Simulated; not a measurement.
Computed with DFT PBE, scalar-relativistic, plane waves, PAW. Cutoff 420 eV, Γ-centred meshes of about 0.25 Å⁻¹ or finer for metals and 0.3 Å⁻¹ for insulators (2π included), Gaussian smearing. No spin polarisation.

Relaxed structures of Na₂Ta₂AlSi, with energies over the first row. Coordination counts Al, Na or Ta atoms around Si (for each partner element, those within 1.25 times its shortest distance or 1.15 times the sum of covalent radii, where it is the nearest in units of that sum or under 1.3; a plus sign parts groups by distance over the sum of covalent radii).

```tsv
#	form	sites	V (Å³/atom)	coordination	ΔE (meV/atom)
1	P4mm	Na 2c; Ta 1b, 1a; Al 1b; Si 1a	18.5	Si 9	0
2	P-3m1	Na 2d; Ta 2d; Al 1a; Si 1b	20.2	Si 6+6	374
```

A further structure, relaxed alike:

```
Na Ta Al Si
1.0
     3.53948    0.00000    0.00000
     0.00000    3.53948    0.00000
     0.00000    0.00000   11.31828
Na Ta Al Si
2 2 1 1
Direct
  0.50000 0.00000 0.75543
  0.00000 0.50000 0.24457
  0.50000 0.00000 0.45631
  0.00000 0.50000 0.54369
  0.50000 0.50000 0.00000
  0.00000 0.00000 0.00000
```

**Question.** Place it among the others.

**Answer.** It is the highest, 399 meV/atom above row 1, with space group P-4m2 (No. 115) and 23.6 Å³/atom. Counting Al, Na or Ta atoms around Si, this cell has Si 8 and row 1 has Si 9. Around Na lie 2 Al at 3.29 Å, 2 Si at 3.29 Å, 5 Ta at 3.39–3.47 Å and 4 Na at 3.54 Å; Ta has 4 Ta at 2.69 Å, 5 Na at 3.39–3.47 Å and 4 Ta at 3.54 Å; around Al lie 4 Si at 2.50 Å and 4 Na at 3.29 Å; Si is surrounded by 4 Al at 2.50 Å and 4 Na at 3.29 Å.

Even the lowest cell shown lies +0.20 eV/atom against the elements' standard structures at this level. The k mesh leaves some 4 meV/atom of noise in the energy of each metallic cell. These runs have no spin–orbit coupling, which can matter for Ta. Row 1 has imaginary phonons (to 39i cm⁻¹ on its k mesh, which matters in a metal), so it may be a saddle point. A kick in its own cell came back all the same. Other cells relaxed within their symmetry can be saddle points. Some types were kept out of the candidates beforehand, so the set may lack a known form.

Wall-clock times, where recorded: PBE cell relaxation (3 runs, 6 atoms), 94 s to 2.3 min each on one thread; PBE phonon run, 5 min on 3 threads. They ran on Arm Neoverse V2. Launch command of the longest: `dft run input.yaml --threads 3 --pin off --max-ram 7680MiB --backend cpu --events-out ev --progress --plain --runs-dir out`. This isn't a like-for-like benchmark. The hosts were shared with other jobs. The program was a development build.
